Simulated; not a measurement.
LiBr built on the wurtzite prototype, relaxed with r2SCAN: 6 runs in a plane-wave code, each a construction of maximally localised Wannier functions. The symmetry is P6_3mc (No. 186, hexagonal); a = 4.158 Å, c = 6.687 Å in the conventional setting, 25.03 Å³ an atom. Li is surrounded by 4 Br at 2.53–2.54 Å; Br is surrounded by 4 Li at 2.53–2.54 Å. The cell comes from a prototype generator: it can be a known phase or a hypothetical one. Spin polarisation is off.

```xyz
4
Lattice="4.1577 0.0000 0.0000 -2.0789 3.6007 0.0000 0.0000 0.0000 6.6867" Properties=species:S:1:pos:R:3 pbc="T T T"
Li    0.0000    2.4005   -0.0152
Li    2.0789    1.2002    3.3282
Br    0.0000    2.4005    2.5227
Br    2.0789    1.2002    5.8660
```

Windows count from the top of the filled bands; a dash means that no such window was set (without an outer window there is no disentanglement).

```csv
functional,SCF mesh,trial orbitals,functions,mesh,window (eV),frozen (eV),Ω total (Å²),Ω invariant (Å²),largest spread (Å²),least projectability,"interpolation miss of the model's filled bands (eV, to the nearest computed level)"
PBE,6×6×4,"Br s, Br p",8,6×6×4,–,–,9.75,8.13,1.23,0.98,0.002
PBE,6×6×4,"Br s, Br p",8,6×6×2,–,–,9.58,7.96,1.21,0.98,0.028
PBE,6×6×4,Br p,6,6×6×4,–,–,9.93,9.89,1.67,0.97,0.002
r2SCAN,6×6×4,"Br s, Br p",8,6×6×4,–,–,9.61,7.94,1.21,0.99,0.002
r2SCAN,6×6×4,Br p,6,6×6×4,–,–,9.76,9.73,1.64,0.97,0.002
HSE06,6×6×4,"Br s, Br p",8,6×6×4,–,–,9.57,7.93,1.20,0.99,–
```

A dash in the last column means that the miss wasn't evaluated.

For Br s, Br p with PBE the spread goes 9.58 Å² (6×6×2), 9.75 Å² (6×6×4): finite differences on a coarse mesh understate it.

Spin-orbit coupling is left out.

Cost: 6 timed runs behind this (inputs of 4 atoms) took 2.5 s to 2 min of wall time each (median 4.1 s), on 4 threads of Arm Neoverse V2. Launch command: `dft run input.yaml --threads 4 --pin off --max-ram 3686MiB --backend cpu --events-out ev --progress --plain --runs-dir out`. The hosts were shared, and the program was a development build.
